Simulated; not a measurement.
Run this with the DFT code, driven from Python and show what comes out.

`zr3cd.py`:
```python
"""Structural preference of Zr3Cd among simple prototypes."""

import logging
import sys
import warnings

import dft as az
import numpy as np
import spglib

logging.basicConfig(stream=sys.stdout, format="%(levelname)s %(message)s")
log = logging.getLogger("zr3cd")
log.setLevel(logging.INFO)


def reo3(A, B, a):
    return (
        az.Lattice.cubic(a)
        .space_group(221)
        .atom(A, (0, 0, 0))
        .atom(B, (0.5, 0, 0))
    )


def fe3al(first, second, a):
    return (
        az.Lattice.fcc(a)
        .space_group(225)
        .atom(first, (0, 0, 0))
        .atom(second, (0.5, 0.5, 0.5))
        .atom(second, (0.25, 0.25, 0.25))
        .primitive()
    )


def cu3au(first, second, a):
    return (
        az.Lattice.cubic(a)
        .space_group(221)
        .atom(first, (0, 0, 0))
        .atom(second, (0, 0.5, 0.5))
    )


def solve(name, crystal):
    calc = (
        crystal.calculation()
        .functional(az.Functional.PBESOL)
        .basis(17 * az.Ha)
        .scf(tolerance=1e-09)
        .kpoints(spacing=0.16)
        .occupations("cold", width=0.1)
        .stress()
        .band_table()
    )
    calc = calc.relax(force_tolerance=0.02, cell=True)
    return calc.run(threads=1, backend="cpu")

def relaxed_twice(name, crystal):
    # the second pass draws mesh and plane waves anew for the relaxed cell
    first = solve(name, crystal)
    again = az.Crystal(lattice=az.Lattice.of(first.lattice.cell_ang))
    for site in first.report["lattice"]["sites"]:
        again = again.atom(site["symbol"], site["position_frac"])
    return solve(name, again)


def volume_per_atom(outcome):
    return abs(np.linalg.det(outcome.lattice.cell_ang)) / len(outcome.lattice.sites)


def space_group(outcome):
    sites = outcome.report["lattice"]["sites"]
    kinds = sorted({site["symbol"] for site in sites})
    cell = (outcome.lattice.cell_ang, [site["position_frac"] for site in sites], [kinds.index(site["symbol"]) for site in sites])
    return spglib.get_spacegroup(cell, symprec=0.01)


def main() -> None:
    # a is a first guess in angstrom
    warnings.simplefilter("ignore", az.DeckWarning)

    phases = {}
    phases["ReO3"] = reo3("Cd", "Zr", 4.86)
    phases["Fe3Al"] = fe3al("Cd", "Zr", 7.07)
    phases["Cu3Au"] = cu3au("Cd", "Zr", 4.46)

    done = {}
    for name, crystal in phases.items():
        try:
            done[name] = relaxed_twice(name, crystal)
        except az.NonConvergedError as error:
            print(name, "did not converge:", str(error)[:120])

    energy = {name: o.report["energy_sigma0_ev"] / len(o.lattice.sites) for name, o in done.items()}
    lowest = min(energy.values())
    rows = [(name, len(o.lattice.sites), 1000 * (energy[name] - lowest), volume_per_atom(o), space_group(o)) for name, o in done.items()]
    rows.sort(key=lambda row: row[2])
    log.info("     phase       atoms  dE (meV/atom)  V (A^3/atom)  space group")
    for row in rows:
        log.info(f"{str(row[0]):>10}  {row[1]:10d}  {row[2]:13.1f}  {row[3]:12.3f}  {str(row[4]):>11}")
    print("lowest in energy:", rows[0][0])


if __name__ == "__main__":
    main()
```

Output of `python zr3cd.py`:
```text
INFO      phase       atoms  dE (meV/atom)  V (A^3/atom)  space group
INFO      Cu3Au           4            0.0        21.169  Pm-3m (221)
INFO      Fe3Al           4          128.7        21.078  Fm-3m (225)
INFO       ReO3           4         2091.3        36.553  Pm-3m (221)
lowest in energy: Cu3Au
```

What to keep in mind:
- The program warned that this SCF threshold is loose for forces or stresses.
- The cells are built on prototypes, so most aren't the phase found in nature. Rows bear the name of their start, and a relaxation keeps or raises the symmetry. Differences under 10 to 15 meV an atom lie within the error of mesh and functional.
- The script silences the warnings on its input, which a real study should read.
- The whole script took 3.6 min on 1 thread of Arm Neoverse V1 (shared host), peak memory 0.6 GiB.
